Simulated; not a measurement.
The calculation used DFT PBE, scalar-relativistic, plane waves, PAW, and for the lanthanide a 4f-in-core norm-conserving potential. Plane waves to 690 eV, a 12×12×10 mesh through Γ for the 5-atom cell and 0.10 eV Gaussian smearing; no spin polarisation.

Energies over the elements count from the elements' standard structures at the same level (H₂ as a molecule), with no fitted energy shifts.

Problem. Give a relaxed trial structure of a hexagonal metal made of Be, H and Tb, with a formation energy near −0.20 eV/atom and a density near 6.00 g/cm³, in a cell of 5 atoms.

Solution. TbBe₂H₂, space group P6/mmm (No. 191). Tb has 6 H at 2.31 Å and 12 Be at 2.92 Å; Be has 2 H at 1.79 Å, 3 Be at 2.31 Å, 6 Tb at 2.92 Å and 6 H at 2.92 Å; H is surrounded by 2 Be at 1.79 Å, 3 Tb at 2.31 Å and 3 H at 2.31 Å.

```cif
data_structure
_symmetry_space_group_name_H-M 'P6/mmm'
_symmetry_Int_Tables_number 191
_cell_length_a 3.9988
_cell_length_b 3.9988
_cell_length_c 3.5761
_cell_angle_alpha 90.000
_cell_angle_beta 90.000
_cell_angle_gamma 120.000
_cell_volume 49.52
loop_
_atom_site_label
_atom_site_type_symbol
_atom_site_symmetry_multiplicity
_atom_site_Wyckoff_symbol
_atom_site_fract_x
_atom_site_fract_y
_atom_site_fract_z
_atom_site_occupancy
Tb1 Tb 1 b 0.00000 0.00000 0.50000 1
Be1 Be 2 c 0.33333 0.66667 0.00000 1
H1 H 2 d 0.33333 0.66667 0.50000 1
```

| Item | Value |
| --- | --- |
| Volume per atom | 9.90 Å³ |
| Density | 6.00 g/cm³ |
| Energy over the elements | −0.20 eV/atom |
| Gap on the 12×12×10 mesh of the 5-atom cell | 0 eV (a metal) |

The structure comes from a generated guess, relaxed at this level; another structure or a mixture of phases may lie lower. Other answers may fit too; this one was computed.

With hydrogen, zero-point motion can shift formation energies by some tens of meV/atom. Symmetry constrained the relaxation, so the result can be a saddle point. Another cell of TbBe2H2 relaxed alike, in P-3m1, lies 20 meV/atom lower, so this cell isn't the stable form at this level.

The lanthanide is trivalent by construction, without f bands, f moments or other valences. The reference runs of the other elements, and any phases without the lanthanide, used 420 eV, which shifts energies against them by under 10 meV/atom. The lanthanide's reference is the lowest of its hcp, dhcp and fcc cells.

Wall times with 5 atoms in the input, where recorded: PBE single point, 5.8 s; PBE cell relaxation (4 runs), 21 s to 3.6 min each. They ran on one thread of Intel Xeon at 2.5 GHz (Skylake/Cascade Lake). Launch command: `dft run input.yaml --threads 1 --pin off --max-ram 2560MiB --backend cpu --events-out ev --progress --plain --runs-dir out`. Each time covers all that its run computed. The hosts were shared with other jobs. The program was a development build.
